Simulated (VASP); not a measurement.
Write the native input for VASP 6.6.1 that does the following.

| Quantity | Value |
| --- | --- |
| Task | single point |
| Functional | PBE |
| Potentials or basis | VASP PAW PBE potentials, release 64 (Ag, I) |
| Cutoff | 520 eV |
| k mesh | 4 × 4 × 4 |
| Occupations | gaussian, width 0.1 eV |
| Spin | no spin polarisation |
| Dipole correction | no |
| Further INCAR settings | ALGO = Normal; EDIFF = 1e-06; NBANDS = 20 |

The structure of AgI2 lies in POSCAR:

```
AgI2
1.0
    4.4045436000      0.0000000000      0.0000000000
    0.0000000000      4.4045436000      0.0000000000
    0.0000000000      0.0000000000      3.8954326600
Ag I
1 2
Direct
    0.0000000000      0.0000000000      0.5000000000
    0.0000000000      0.5000000000      0.0000000000
    0.5000000000      0.0000000000      0.0000000000
```

The cell was built by a generator and needn't be a form met in nature.

One way to write it, as run:

INCAR

```
ALGO     = Normal         # electronic algorithm
EDIFF    = 1E-6           # SCF threshold, eV
ENCUT    = 520            # plane-wave cutoff, eV
GGA      = PE             # functional
ISIF     = 2              # what is computed and relaxed
ISMEAR   = 0              # smearing method
LASPH    = T              # aspherical terms in the spheres
LCHARG   = T              # write CHGCAR
LELF     = T              # ELF
LREAL    = F              # projectors in reciprocal space
LVHAR    = T            
LWAVE    = F              # write WAVECAR
NBANDS   = 20             # bands
NELM     = 100            # most SCF steps
PREC     = Accurate       # precision mode
SIGMA    = 0.1            # smearing width, eV
```

KPOINTS

```
k-points
0
Gamma
  4 4 4
```

Potentials or basis: VASP PAW PBE potentials, release 64 (Ag, I).

Command:

```sh
$ cat potpaw_PBE.64/Ag/POTCAR potpaw_PBE.64/I/POTCAR > POTCAR
$ mpirun -np 1 vasp_std > vasp.out
```

Results of the run:

The pressure is 21.4 GPa and the band gap on the k mesh is none (metal or under the smearing width).

Caveat: the k mesh is coarse (spacing up to 0.40 Å⁻¹), so the values aren't converged; so large a pressure means that the cell lies far from this level's equilibrium, or that cutoff or potentials fall short; an odd number of electrons without spin polarisation forces a metal; a magnetic or distorted state may lie lower.

Wall time 36 s on 1 thread of AMD EPYC 7R43 64-Core Processor (Zen 3), on a shared host, peak memory 0.15 GiB.
